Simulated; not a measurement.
# FeP: all-electron results

```
Fe P
1.0
     0.00000    2.34567    2.34567
     2.34567    0.00000    2.34567
     2.34567    2.34567    0.00000
Fe P
1 1
Direct
  0.00000 0.00000 0.00000
  0.50000 0.50000 0.50000
```

Atom numbers follow the list: Fe1, P2.

Conventional cell: a = 4.691 Å, b = 4.691 Å, c = 4.691 Å, α = 90.00°, β = 90.00°, γ = 90.00°. Around Fe (atom 1) lie 6 P at 2.35 Å. P (atom 2) is surrounded by 6 Fe at 2.35 Å.

The structure comes from a relaxation in the same program, started in the rocksalt type, and has space group Fm-3m. Whether it is a known phase or the ground state wasn't checked.

Other magnetic orders may lie lower; this is the state that the run reached.

All numbers are computed: DFT, PBE, all-electron LAPW, scalar-relativistic; DFT, PBE, PAW with the program's default frozen-core files, scalar-relativistic; DFT, PBE, all-electron PAW with datasets made for the crystal, scalar-relativistic.

For LAPW: a Γ-centred 13×13×13 k mesh, Fermi–Dirac smearing of 0.05 eV, basis error target 1 meV/atom, spin-polarised from start moments Fe1 3 μB. PAW takes a cutoff of 420 eV at this cell. The crystal-made all-electron datasets (AE datasets) take a cutoff of 280 eV at this cell. The runs share mesh, smearing and spin set-up. Values come from LAPW unless marked.

| Quantity | Value |
| --- | --- |
| Band gap | none: bands cross the Fermi level, a metal |
| Moment of the cell | 1.79 μB |
| Moments in the spheres | Fe1 1.81, P2 -0.01 μB |
| Density of states at the Fermi level (0.2 eV bin) | 3.20 states/eV per cell |
| Löwdin charges (with 0.19 e of the cell spilling out of the atomic basis, so their sizes and signs hang on that basis) | Fe1 0.57, P2 -0.38 e |
| Bader charges (from the PAW run) | Fe1 +0.53, P2 -0.53 e |
| Contact hyperfine fields (crystal-made datasets) | Fe1 28.3, P2 7.9 T, core polarisation included, positive along the moment of the spin-up electrons |
| Volume per atom | 87.1 bohr³ |
| Pressure at this cell | 0.6 kbar |

Timing: 3 timed runs behind this (inputs of 2 atoms) took 28 to 46 s of wall time each, on one thread (processor not recorded). The program was a development build.
